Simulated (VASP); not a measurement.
YSb in VASP: the effect of strain

The system is YSb.

```
Y Sb
1.0
     3.65022    0.00000    0.00000
     0.00000    3.65022    0.00000
     0.00000    0.00000    3.80231
Y Sb
1 1
Direct
  0.50000 0.50000 0.50000
  0.00000 0.00000 0.00000
```

The cell was built by a generator and needn't be a form met in nature.

The cell isn't the ideal one: strain = -0.04.

Alike in all runs:

| Item | Value |
| --- | --- |
| Program | VASP 6.6.1 |
| Task | single point |
| Functional | PBE |
| Potentials or basis | VASP PAW PBE potentials, release 64 (Y_sv, Sb) |
| Cutoff | 520 eV |
| k mesh | 7 × 7 × 7 |
| Occupations | fermi-dirac, width 0.05 eV |
| Spin | no spin polarisation |
| Strain kind | biaxial_xy |
| Further INCAR settings | ALGO = Normal; EDIFF = 1e-06; NBANDS = 15 |

```csv
strain,pressure (GPa)
-0.04,6.0
-0.02,2.9
-0.01,?
0,0.2
0.01,-1.0
0.02,-2.2
0.04,-4.2
```

Problem. What does the run with strain -0.01 give?

Solution. Pressure 1.5 GPa.

Worked out: A parabola through the other rows of the pressure, of slope -136 GPa per unit of strain there, gives 1.5 GPa, against the run's 1.5.

Run times: 7 timed runs behind this (PBE single point; inputs of 2 atoms) took 9.2 to 18 s of wall time each (median 14 s), on one MPI rank of Intel Xeon Platinum 8559C (Emerald Rapids). Launch command: `mpirun -np 1 vasp_std > vasp.out`. The hosts were shared with other jobs, which can slow a run.
